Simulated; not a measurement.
The elements of this relaxed trial crystal are hidden behind letters.

```
lattice vectors (Å)
   3.4131    0.0000    0.0000
   0.0000    3.4131    0.0000
   0.0000    0.0000    3.4131
fractional positions
X 0.5000 0.5000 0.5000
Z 0.0000 0.0000 0.0000
```

Computed with an electronic-structure code, DFT PBE, scalar-relativistic, plane waves, PAW, and for the lanthanide a 4f-in-core norm-conserving potential. Plane waves to 690 eV, a 16×16×16 mesh through Γ for the 2-atom cell and 0.10 eV Gaussian smearing; no spin polarisation.

* Space group: Pm-3m (No. 221)
* Conventional cell: a = 3.413 Å
* Volume per atom: 19.88 Å³
* Density: 7.98 g/cm³
* Formation energy: −1.65 eV/atom
* Gap on the 16×16×16 mesh of the 2-atom cell: 0 eV (a metal)

Energies are uncorrected and count from the elements' standard states at the same level.

Question: X is a lanthanide and Z is a p-block element of period 3. Which elements are they?

Answer: X = Tb, Z = S, so the formula is TbS, here in the caesium chloride type. Density times volume gives a mean mass of 7.98 × 19.88/1.6605 = 95.5 u per atom, and this set has 95.5 u. Among the elements that the hints allow, noble gases aside, only these give it. Tb has 8 S at 2.96 Å and 6 Tb at 3.41 Å; around S lie 8 Tb at 2.96 Å and 6 S at 3.41 Å.

An odd number of valence electrons (the lanthanide is held trivalent, its 4f shell in the core) allows no gap without spin; another valence of the lanthanide, a larger cell or a magnetic state could open one. The cell is a metal run without spin; a magnetic state may lie lower. A structure relaxed within its symmetry needn't be a true minimum. Another cell of TbS relaxed alike, in Fm-3m, lies 0.35 eV/atom lower, so this cell isn't the stable form at this level.

The lanthanide is trivalent by construction, without f bands, f moments or other valences. The reference runs of the other elements, and any phases without the lanthanide, used 420 eV, which shifts energies against them by under 10 meV/atom. The lanthanide's reference is the lowest of its hcp, dhcp and fcc cells.

Wall-clock times with 2 atoms in the input, where recorded: PBE single point, 1.1 s; PBE cell relaxation (4 runs), 3 to 43 s each. They ran on one thread of Intel Xeon at 2.7 GHz. Launch command: `dft run input.yaml --threads 1 --pin off --max-ram 2560MiB --backend cpu --events-out ev --progress --plain --runs-dir out`. This isn't a like-for-like benchmark. The hosts were shared, and the program was a development build.
